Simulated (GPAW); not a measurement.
# SiTe (Pm-3m) in GPAW: convergence with bands over the usual count

Aim: find how far bands over the usual count must go before the results for SiTe settle, at r2SCAN. This setting moves, with any that are tied to it; all else stays.

All numbers are computed with GPAW 26.7.0; they aren't measurements. Logs are shortened: lines on timing, memory, paths and dates and some standing lists are left out, and cuts for length are marked. The log counts tension as positive stress, the text compression.

## Step 1: The crystal as given

The structure is cubic, space group Pm-3m (No. 221). The conventional cell has a = 3.768 Å, b = 3.768 Å, c = 3.768 Å, α = 90.00°, β = 90.00°, γ = 90.00°. Around Si (site symmetry m-3m) lie 8 Te at 3.26 Å. Te (site symmetry m-3m) has 8 Si at 3.26 Å as nearest neighbours.

The cell was built by a generator and needn't be a form met in nature.

## Step 2: With bands over the usual count 0.72

Contents of run.py:

```python
from ase.dft.bandgap import bandgap
from ase.io import read, write
from ase.units import GPa
from gpaw import GPAW, PW

atoms = read('POSCAR')

calc = GPAW(mode=PW(600),
            xc='MGGA_X_R2SCAN+MGGA_C_R2SCAN',
            kpts={'size': (7, 7, 7), 'gamma': True},
            occupations={'name': 'fermi-dirac', 'width': 0.05},
            nbands=9,
            convergence={'density': 1e-05, 'energy': 1e-05},
            maxiter=100,
            txt='gpaw.txt')
atoms.calc = calc
energy = atoms.get_potential_energy()
forces = atoms.get_forces()
stress = atoms.get_stress()
calc.write('gs.gpw')
write('result.traj', atoms)
print(f'Energy: {energy:.6f} eV')
print('Forces (eV/A):')
print(forces.round(4))
print('Stress (GPa):', (stress / GPa).round(3))
print('Fermi level:', round(calc.get_fermi_level(), 4), 'eV')
print(f'Gap: {bandgap(calc)[0]:.4f} eV, direct: {bandgap(calc, direct=True)[0]:.4f} eV')
```

Contents of POSCAR:

```
SiTe
1.0
    3.7679526000      0.0000000000      0.0000000000
    0.0000000000      3.7679526000      0.0000000000
    0.0000000000      0.0000000000      3.7679526000
Si Te
1 1
Direct
    0.0000000000      0.0000000000      0.0000000000
    0.5000000000      0.5000000000      0.5000000000
```

Potentials or basis: GPAW PAW data sets (gpaw-data 1.2.1), pw.

The run is started by

```bash
$ OMP_NUM_THREADS=1 python run.py
```

It took 19 s on 1 thread of Arm Neoverse V2, shared host; peak memory 0.22 GiB.

Results:

```
Free energy            : -25.3664 eV
Pressure               : -7.2 GPa
Band gap on the k mesh : none (metal or under the smearing width)
```

## Step 3: With bands over the usual count 0.8

Changes to run.py since step 2:

```diff
@@ -11,3 +11,3 @@
             occupations={'name': 'fermi-dirac', 'width': 0.05},
-            nbands=9,
+            nbands=10,
             convergence={'density': 1e-05, 'energy': 1e-05},
```

POSCAR is that of step 2.

Potentials or basis: GPAW PAW data sets (gpaw-data 1.2.1), pw.

The run is started by

```bash
$ OMP_NUM_THREADS=1 python run.py
```

Run time: 20 s. Hardware: 1 thread of Arm Neoverse V2, shared host; peak memory 0.22 GiB.

The run converged. Its results:

| Property | Result |
| --- | --- |
| Free energy | -25.3664 eV |
| Pressure | -7.2 GPa |
| Band gap on the k mesh | none (metal or under the smearing width) |

## Step 4: With bands over the usual count 0.9

Changes to run.py since step 3:

```diff
@@ -11,3 +11,3 @@
             occupations={'name': 'fermi-dirac', 'width': 0.05},
-            nbands=10,
+            nbands=12,
             convergence={'density': 1e-05, 'energy': 1e-05},
```

POSCAR is that of step 3.

The run is started by

```bash
$ OMP_NUM_THREADS=1 python run.py
```

Wall time 23 s (1 thread of Arm Neoverse V2, shared host); peak memory 0.23 GiB.

It converged, with:

```yaml
Free_energy: -25.3664 eV
Pressure: -7.2 GPa
Band_gap_on_the_k_mesh: none (metal or under the smearing width)
```

## Step 5: With bands over the usual count 1

Changes to run.py since step 4:

```diff
@@ -11,3 +11,3 @@
             occupations={'name': 'fermi-dirac', 'width': 0.05},
-            nbands=12,
+            nbands=13,
             convergence={'density': 1e-05, 'energy': 1e-05},
```

POSCAR is that of step 4.

The run is started by

```bash
$ OMP_NUM_THREADS=1 python run.py
```

Run time: 25 s. Hardware: 1 thread of Arm Neoverse V2, shared host; peak memory 0.23 GiB.

The run converged. Its results:

```
Free energy            : -25.3664 eV
Pressure               : -7.2 GPa
Band gap on the k mesh : none (metal or under the smearing width)
```

## Step 6: With bands over the usual count 1.3

Changes to run.py since step 5:

```diff
@@ -11,3 +11,3 @@
             occupations={'name': 'fermi-dirac', 'width': 0.05},
-            nbands=13,
+            nbands=16,
             convergence={'density': 1e-05, 'energy': 1e-05},
```

POSCAR is that of step 5.

Potentials or basis: GPAW PAW data sets (gpaw-data 1.2.1), pw.

The run is started by

```bash
$ OMP_NUM_THREADS=1 python run.py
```

Wall time 30 s (1 thread of Arm Neoverse V2, shared host); peak memory 0.23 GiB.

The run converged. Its results:

- Free energy: -25.3664 eV
- Pressure: -7.2 GPa
- Band gap on the k mesh: none (metal or under the smearing width)

## Step 7: With bands over the usual count 1.7

Changes to run.py since step 6:

```diff
@@ -11,3 +11,3 @@
             occupations={'name': 'fermi-dirac', 'width': 0.05},
-            nbands=16,
+            nbands=21,
             convergence={'density': 1e-05, 'energy': 1e-05},
```

POSCAR is that of step 6.

The run is started by

```bash
$ OMP_NUM_THREADS=1 python run.py
```

Wall time 38 s (1 thread of Arm Neoverse V2, shared host); peak memory 0.23 GiB.

It converged, with:

```yaml
Free_energy: -25.3664 eV
Pressure: -7.2 GPa
Band_gap_on_the_k_mesh: none (metal or under the smearing width)
```

## Step 8: With bands over the usual count 2.5

Changes to run.py since step 7:

```diff
@@ -11,3 +11,3 @@
             occupations={'name': 'fermi-dirac', 'width': 0.05},
-            nbands=21,
+            nbands=31,
             convergence={'density': 1e-05, 'energy': 1e-05},
```

POSCAR is that of step 7.

Potentials or basis: GPAW PAW data sets (gpaw-data 1.2.1), pw.

The run is started by

```bash
$ OMP_NUM_THREADS=1 python run.py
```

gpaw.txt:

```text
__  _  _
 | _ |_)|_||  |
 |__||  | ||/\| - 26.7.0

Input parameters:
  mode=PW(ecut=600.0),
  convergence={'density': 1e-05, 'energy': 1e-05},
  kpts=MonkhorstPack(size=(7, 7, 7), gamma=True),
  maxiter=100,
  nbands=31,
  occupations=Occupations(name='fermi-dirac', width=0.05),
  xc=XC(name='MGGA_X_R2SCAN+MGGA_C_R2SCAN')

Diagonalizing LCAO Hamiltonian
Converting LCAO to pw mode
   .--------.
  /|        |
 * |        |
 | |        |
 | |   Te   |
 | .--------.
 |/        /
 Si-------*

Atoms  # Å, Bohr magnetons
|   | symbol |        x |        y |        z |    initial magnetic moments |
|---|--------|----------|----------|----------|-----------------------------|
| 0 |     Si | 0.000000 | 0.000000 | 0.000000 | ( 0.0000,  0.0000,  0.0000) |
| 1 |     Te | 1.883976 | 1.883976 | 1.883976 | ( 0.0000,  0.0000,  0.0000) |

Unit cell  # Å
| periodic |        x |        y |        z |  lengths |    angles |
|----------|----------|----------|----------|----------|-----------|
|      yes | 3.767953 | 0.000000 | 0.000000 | 3.767953 | 90.000000 |
|      yes | 0.000000 | 3.767953 | 0.000000 | 3.767953 | 90.000000 |
|      yes | 0.000000 | 0.000000 | 3.767953 | 3.767953 | 90.000000 |

Number of symmetries: 48
Symmetry operations  # r_c * U_cc + t_c -> r_c
|    | kind |            matrix            |
|----|------|------------------------------|
|  0 |  E   |  1, 0, 0,  0, 1, 0,  0, 0, 1 |
|  1 |  σ   |  1, 0, 0,  0, 1, 0,  0, 0,-1 |
|  2 |  σ   |  1, 0, 0,  0, 0, 1,  0, 1, 0 |
|  3 |  C4  |  1, 0, 0,  0, 0, 1,  0,-1, 0 |
|  4 |  C4  |  1, 0, 0,  0, 0,-1,  0, 1, 0 |
|  5 |  σ   |  1, 0, 0,  0, 0,-1,  0,-1, 0 |
|  6 |  σ   |  1, 0, 0,  0,-1, 0,  0, 0, 1 |
|  7 |  C2  |  1, 0, 0,  0,-1, 0,  0, 0,-1 |
|  8 |  σ   |  0, 1, 0,  1, 0, 0,  0, 0, 1 |
|  9 |  C2  |  0, 1, 0,  1, 0, 0,  0, 0,-1 |
| 10 |  C3  |  0, 1, 0,  0, 0, 1,  1, 0, 0 |
| 11 |  S6  |  0, 1, 0,  0, 0, 1, -1, 0, 0 |
| 12 |  S6  |  0, 1, 0,  0, 0,-1,  1, 0, 0 |
| 13 |  C3  |  0, 1, 0,  0, 0,-1, -1, 0, 0 |
| 14 |  C4  |  0, 1, 0, -1, 0, 0,  0, 0, 1 |
| 15 |  S4  |  0, 1, 0, -1, 0, 0,  0, 0,-1 |
| 16 |  C3  |  0, 0, 1,  1, 0, 0,  0, 1, 0 |
| 17 |  S6  |  0, 0, 1,  1, 0, 0,  0,-1, 0 |
| 18 |  σ   |  0, 0, 1,  0, 1, 0,  1, 0, 0 |
| 19 |  C4  |  0, 0, 1,  0, 1, 0, -1, 0, 0 |
| 20 |  C2  |  0, 0, 1,  0,-1, 0,  1, 0, 0 |
| 21 |  S4  |  0, 0, 1,  0,-1, 0, -1, 0, 0 |
| 22 |  S6  |  0, 0, 1, -1, 0, 0,  0, 1, 0 |
| 23 |  C3  |  0, 0, 1, -1, 0, 0,  0,-1, 0 |
| 24 |  S6  |  0, 0,-1,  1, 0, 0,  0, 1, 0 |
| 25 |  C3  |  0, 0,-1,  1, 0, 0,  0,-1, 0 |
| 26 |  C4  |  0, 0,-1,  0, 1, 0,  1, 0, 0 |
| 27 |  σ   |  0, 0,-1,  0, 1, 0, -1, 0, 0 |
| 28 |  S4  |  0, 0,-1,  0,-1, 0,  1, 0, 0 |
| 29 |  C2  |  0, 0,-1,  0,-1, 0, -1, 0, 0 |
| 30 |  C3  |  0, 0,-1, -1, 0, 0,  0, 1, 0 |
| 31 |  S6  |  0, 0,-1, -1, 0, 0,  0,-1, 0 |
| 32 |  C4  |  0,-1, 0,  1, 0, 0,  0, 0, 1 |
| 33 |  S4  |  0,-1, 0,  1, 0, 0,  0, 0,-1 |
| 34 |  S6  |  0,-1, 0,  0, 0, 1,  1, 0, 0 |
| 35 |  C3  |  0,-1, 0,  0, 0, 1, -1, 0, 0 |
| 36 |  C3  |  0,-1, 0,  0, 0,-1,  1, 0, 0 |
| 37 |  S6  |  0,-1, 0,  0, 0,-1, -1, 0, 0 |
| 38 |  σ   |  0,-1, 0, -1, 0, 0,  0, 0, 1 |
| 39 |  C2  |  0,-1, 0, -1, 0, 0,  0, 0,-1 |
| 40 |  σ   | -1, 0, 0,  0, 1, 0,  0, 0, 1 |
| 41 |  C2  | -1, 0, 0,  0, 1, 0,  0, 0,-1 |
| 42 |  C2  | -1, 0, 0,  0, 0, 1,  0, 1, 0 |
| 43 |  S4  | -1, 0, 0,  0, 0, 1,  0,-1, 0 |
| 44 |  S4  | -1, 0, 0,  0, 0,-1,  0, 1, 0 |
| 45 |  C2  | -1, 0, 0,  0, 0,-1,  0,-1, 0 |
| 46 |  C2  | -1, 0, 0,  0,-1, 0,  0, 0, 1 |
| 47 |  i   | -1, 0, 0,  0,-1, 0,  0, 0,-1 |

BZ-sampling:
  Number of BZ points: 343
  Number of IBZ points: 20

  Monkhorst-Pack size: [7, 7, 7]
  Monkhorst-Pack shift: [0, 0, 0]

K-points  # in reciprocal-cell coordinates
|     |                                coordinates |     weight |
|-----|--------------------------------------------|------------|
|   0 | (  0.00000000,   0.00000000,   0.00000000) | 0.00291545 |
|   1 | (  0.14285714,   0.00000000,   0.00000000) | 0.01749271 |
|   2 | (  0.14285714,   0.14285714,   0.00000000) | 0.03498542 |
|   3 | (  0.14285714,   0.14285714,   0.14285714) | 0.02332362 |
|   4 | (  0.28571429,   0.00000000,   0.00000000) | 0.01749271 |
|   5 | (  0.28571429,   0.14285714,   0.00000000) | 0.06997085 |
|   6 | (  0.28571429,   0.14285714,   0.14285714) | 0.06997085 |
|   7 | (  0.28571429,   0.28571429,   0.00000000) | 0.03498542 |
|   8 | (  0.28571429,   0.28571429,   0.14285714) | 0.06997085 |
|   9 | (  0.28571429,   0.28571429,   0.28571429) | 0.02332362 |
| ... |                                            |            |
|  19 | (  0.42857143,   0.42857143,   0.42857143) | 0.02332362 |

Plane wave coefficients: 1806
Cutoff: 600.0 eV

Spin-components: 1 (collinear spins)
Bands:           31
Projectors:      10
Spin-degeneracy: 2
Datatype:        complex128

Parallelization:
  kpt:    1
  domain: 1
  band:   1

Density:
  Valence electrons: 10.0
  Components: 1
  Grid points: [24 24 24]
  Charge: 0.0  # |e|

Potential:
  Grid points: [24 24 24]

species:
  Si:
    name:    Silicon
    Z:       14.0
    valence: 4
    core:    10
    charge:  0.0  # [|e|]
    compensation charges:
      type: gauss
      rc: 0.33  # [Å]
      lmax: 2
    cutoffs:
      filter: 1.86  # [Å]
      core: 2.06  # [Å]
    projectors
    | kind |    occ | energy [eV] | rcut [Å] |
    |------|--------|-------------|----------|
    |   3s |  2.000 |     -10.812 |    1.058 |
    |   3p |  2.000 |      -4.081 |    1.058 |
    |    s |        |      16.399 |    1.058 |
    |    p |        |      23.130 |    1.058 |
    |    d |        |       0.000 |    1.058 |

    Using partial waves for Si as LCAO basis

  Te:
    name:    Tellurium
    Z:       52.0
    valence: 6
    core:    46
    charge:  0.0  # [|e|]
    compensation charges:
      type: gauss
      rc: 0.36  # [Å]
      lmax: 2
    cutoffs:
      filter: 2.09  # [Å]
      core: 3.17  # [Å]
    projectors
    | kind |    occ | energy [eV] | rcut [Å] |
    |------|--------|-------------|----------|
    |   5s |  2.000 |     -15.089 |    1.180 |
    |   5p |  4.000 |      -5.955 |    1.196 |
    |    s |        |      12.123 |    1.180 |
    |    p |        |      21.256 |    1.196 |
    |    d |        |       0.000 |    1.238 |

    Using partial waves for Te as LCAO basis

Reference energy: -192677.027684  # eV

eigensolver:
  PPCG
  Converge bands: occupied
  niter=2

density mixing:
  MSR1-Mixer
  Pratt-step length: 0.05
  Maximum mixing coefficient: 0.75
  Old densities: 10
  SVD Regularization: 0.005
  Good broyden scale: 1.0
  Trust region scale: 1.0
  Backstep threshold: 4.0
  History deletion threshold: 6.0
  Fourier metric: weight=20.0, sigma=0.015

occupation numbers:
  Fermi-Dirac:
    width: 0.0500  # eV

poisson solver:
  ecut: 4800.0  # eV

xc functional:
  name: MGGA_X_R2SCAN+MGGA_C_R2SCAN with 2 nearest neighbor stencil

convergence criteria:
- Maximum integral of absolute [dens]ity change: 1e-05 electrons / valence electron
- Maximum [total energy] change in last 3 cyles: 1e-05 eV / valence electron
- Maximum integral of absolute [eigenst]ate change: 4e-08 eV^2 / valence electron
maximum number of iterations: 100

SCF iterations
|iter     | |      energy | eigst |  dens |
|---------|-|-------------|-------|-------|
|iter:   1| |  -27.162934 | -0.36 |       |
|iter:   2| |  -25.357232 | -1.68 | -1.31 |
|iter:   3| |  -25.373742 | -2.39 | -1.34 |
|iter:   4| |  -25.360382 | -3.08 | -1.35 |
|iter:   5| |  -25.359893 | -3.93 | -1.71 |
|iter:   6| |  -25.362535 | -3.30 | -1.81 |
|iter:   7| |  -25.362498 | -5.17 | -2.90 |
|iter:   8| |  -25.362500c| -6.32 | -3.60 |
|iter:   9| |  -25.362500c| -7.24 | -4.11 |
|iter:  10| |  -25.362500c| -8.18c| -5.02c|

Converged in 10 steps
Energy contributions relative to reference atoms: (reference = -192677.027684)

Energy contributions:
  Kinetic:         -11.766703
  Coulomb:           9.708133
  Zero:             -0.135953
  External:          0.000000
  Xc:              -23.164076
  Entropy:          -0.007803
  Spinorbit:         0.000000
  ----------------------------
  Free energy:     -25.366402
  Extrapolated:    -25.362500

dipole moment: (-8.292070, -8.292070, -8.292070)  # |e|*Ang

Fermi level: 5.655
Eigenvalues  # (at kpt = [0.000, 0.000, 0.000])
| band index |      eig [eV] | occ [0-2] |
|------------|---------------|-----------|
|          0 |        -7.441 |     2.000 |
|          1 |         0.347 |     2.000 |
|          2 |         3.796 |     2.000 |
|          3 |         3.796 |     2.000 |
|          4 |         3.796 |     2.000 |
|          5 |         9.556 |     0.000 |
|          6 |         9.556 |     0.000 |
|          7 |        10.638 |     0.000 |
|          8 |        10.638 |     0.000 |
|          9 |        10.638 |     0.000 |
|         10 |        16.459 |     0.000 |
|         11 |        16.459 |     0.000 |
|         12 |        16.459 |     0.000 |
|        ... |               |           |
|         30 |        37.700 |     0.000 |

No gap
No difference between direct/indirect transitions

Forces  # eV/Ang
|        x |        y |        z |
|----------|----------|----------|
| -0.00000 | -0.00000 | -0.00000 |  # Si   0
|  0.00000 |  0.00000 |  0.00000 |  # Te   1

Stress tensor  # eV/Ang^3
|        x |        y |        z |
|----------|----------|----------|
| 0.044760 | 0.000000 | 0.000000 |
| 0.000000 | 0.044760 | 0.000000 |
| 0.000000 | 0.000000 | 0.044760 |

# Writing to gs.gpw (mode='')
```

Run time: 54 s. Hardware: 1 thread of Arm Neoverse V2, shared host; peak memory 0.24 GiB.

Results:

```
Free energy            : -25.3664 eV
Pressure               : -7.2 GPa
Band gap on the k mesh : none (metal or under the smearing width)
```

## Step 9: Summary

| bands over the usual count | energy less the tightest run, at zero smearing (meV/atom) | SCF cycles | CPU time (s) | peak memory (GiB) |
| --- | --- | --- | --- | --- |
| 0.72 | 0.00 | 11 | 19 | 0.22 |
| 0.8 | 0.00 | 11 | 20 | 0.22 |
| 0.9 | 0.00 | 11 | 23 | 0.23 |
| 1 | 0.00 | 11 | 25 | 0.23 |
| 1.3 | 0.00 | 11 | 30 | 0.23 |
| 1.7 | 0.00 | 11 | 38 | 0.23 |
| 2.5 | 0.00 | 10 | 54 | 0.24 |

Against the tightest run, the energy stays within 1 meV/atom from 0.72 on. The tightest run that finished is the yardstick and may itself not be fully converged.

Caveats: the PAW data sets were made with another functional, which shifts forces and pressure a little.
